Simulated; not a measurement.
SiGe as one 4-atom ordering (R-3m) on the diamond lattice, relaxed with r2SCAN, was run under altered settings. All numbers are computed, without spin polarisation but where a row says otherwise.

```yaml
crystal:
  lattice:
    - [1.96200, 1.13276, 6.40034]
    - [-1.96200, 1.13276, 6.40034]
    - [0.00000, -2.26552, 6.40034]
  atoms:
    - { symbol: Si, position: [0.43883, 0.43883, 0.43883] }
    - { symbol: Ge, position: [0.93597, 0.93597, 0.93597] }
    - { symbol: Ge, position: [0.06403, 0.06403, 0.06403] }
    - { symbol: Si, position: [0.56117, 0.56117, 0.56117] }
```

The base run's other keys:
```yaml
kpoints:
  mp_grid: { grid: [4, 4, 4] }
hamiltonian:
  xc: hse06
scf:
  occupations: { method: fixed }
  n_extra_bands: 5
```

It takes 17 iterations with 1701 plane waves at 420 eV and 13 k points, and leaves a mean stress of +0.40 GPa. The gap over this mesh is 1.014 eV. It ran on 4 threads of Arm Neoverse N1, on a shared host.

Outcomes, with energy and stress as changes against the base:

| setting | outcome | ΔF (meV/atom) | Δ mean stress (GPa) | gap on the mesh (eV) | iterations | wall time |
| --- | --- | --- | --- | --- | --- | --- |
| PBE hybrid, exx coeff 0.3, omega 0.1 1/Å | converged | – | -0.6 | 1.444 | 18 | 29 s |
| PBE hybrid, exx coeff 0.05, omega 0.1 1/Å | converged | – | +1.5 | 0.582 | 14 | 25 s |
| kpoints.mp_grid.grid: [8, 8, 1] | converged, warned | -55 | -0.8 | 1.044 | 18 | 35 s |

A dash marks a value that wasn't obtained or can't be compared. Stress is positive in compression. Its mean hides that meshes of lower symmetry stress the axes unequally. The base took 26 s.

- PBE hybrid, exx coeff 0.3, omega 0.1 1/Å. That is 30 % exact exchange, screened with ω = 0.1 1/Å, against HSE06's 25 % screened at 0.208 1/Å. The mean stress moves by -0.6 GPa and the gap on the mesh by +0.430 eV (to 1.444). Totals of different functionals aren't comparable. The program warns that on this mesh the truncation of the exchange isn't bounded, so part of the change can be an error of the mesh.
- PBE hybrid, exx coeff 0.05, omega 0.1 1/Å. That is 5 % exact exchange, screened with ω = 0.1 1/Å, against HSE06's 25 % screened at 0.208 1/Å. The mean stress moves by +1.5 GPa and the gap on the mesh by -0.432 eV (to 0.582). Totals of different functionals aren't comparable. The program warns that on this mesh the truncation of the exchange isn't bounded, so part of the change can be an error of the mesh.
- kpoints.mp_grid.grid: [8, 8, 1]. The free energy moves by -55 meV an atom, the mean stress by -0.8 GPa (single components by up to 5.8) and the gap on the mesh by +0.030 eV (to 1.044). The mesh breaks the crystal's symmetry, so the stress, and any force that symmetry no longer fixes, lose it too. The mesh is too coarse. Warned: symmetry narrowed by mesh.

Spin-orbit coupling is left out.

The program warns that its thresholds are loose for a hybrid's stress.

The meshes of the hybrids are coarse, so their gaps aren't converged to the digits shown.
